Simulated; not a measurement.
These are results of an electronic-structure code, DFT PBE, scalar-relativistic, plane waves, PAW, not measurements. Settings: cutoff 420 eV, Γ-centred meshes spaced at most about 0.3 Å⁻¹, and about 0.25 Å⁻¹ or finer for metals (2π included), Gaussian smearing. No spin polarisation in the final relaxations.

These are static total energies at zero pressure.

Two relaxed structures of As5S:

A.

Space group F-43m (No. 216). a = 7.838 Å, b = 7.838 Å, c = 7.838 Å, α = 90.00°, β = 90.00°, γ = 90.00°
```csv
atom,site,symmetry,x,y,z
As,4d,-43m,0.2500,0.2500,0.7500
As,16e,.3m,0.1316,0.3684,0.1316
S,4a,-43m,0.0000,0.0000,0.0000
```

B.

Space group P-62m (No. 189). a = 5.185 Å, b = 5.185 Å, c = 5.040 Å, α = 90.00°, β = 90.00°, γ = 120.00°
```
atom  site  symmetry       x       y       z
  As    3f       m2m  0.0000  0.3996  0.0000
  As    2d      -6..  0.6667  0.3333  0.5000
   S    1b      -62m  0.0000  0.0000  0.5000
```

Problem. Which would you expect to be lower, and how large is the difference?

Solution. B is lower, by 170 meV/atom. A has space group F-43m (No. 216), 20.1 Å³/atom and no gap on its mesh; B has As and S ordered on hcp sites, space group P-62m (No. 189), 19.6 Å³/atom and no gap. Counting As atoms around S (those within 1.25 times the shortest such distance or 1.15 times the sum of covalent radii; the shortest distance is added where it is long for a bond), A has S 16 from 3.2 Å and B has S 12 from 3.0 Å. Even the lower one lies +0.53 eV/atom against the reference forms of the elements (uncorrected), so neither is stable at this level. In A, As on a site of symmetry -43m has 12 As at 3.27 Å and 4 S at 3.39 Å; around As on a site of symmetry 3m lie 3 As at 2.62 Å, 3 As at 2.92 Å, 3 S at 3.24 Å and 3 As at 3.27 Å; around S lie 16 As at 3.24–3.39 Å (long contacts). In B, around As on a site of symmetry m2m lie 4 As at 2.74 Å, 4 As at 2.98 Å, 2 S at 3.26 Å and 2 As at 3.59 Å; around As on a site of symmetry -6 lie 9 As at 2.98–2.99 Å and 3 S at 2.99 Å; around S lie 6 As at 2.99 Å and 6 As at 3.26 Å. Both come from invented guesses. A third cell relaxed alike, in P-6m2, lies 248 meV/atom below the lower of the two.

In F-43m, P-62m an odd number of electrons in the primitive cell allows no gap without spin; a larger cell or a magnetic state could open one. A magnetic state wasn't ruled out in cells without spin, among them F-43m, P-62m. Cells relaxed within their symmetry can be saddle points.

Time and hardware: 3 of the runs behind this (PBE cell relaxation; inputs of 6 atoms) took 92 s to 12 min of wall time each, on one thread of AMD EPYC (Zen 3). Launch command: `dft run input.yaml --threads 1 --pin off --max-ram 2560MiB --backend cpu --events-out ev --progress --plain --runs-dir out`. The hosts were shared, so the times are rough. The program was a development build.
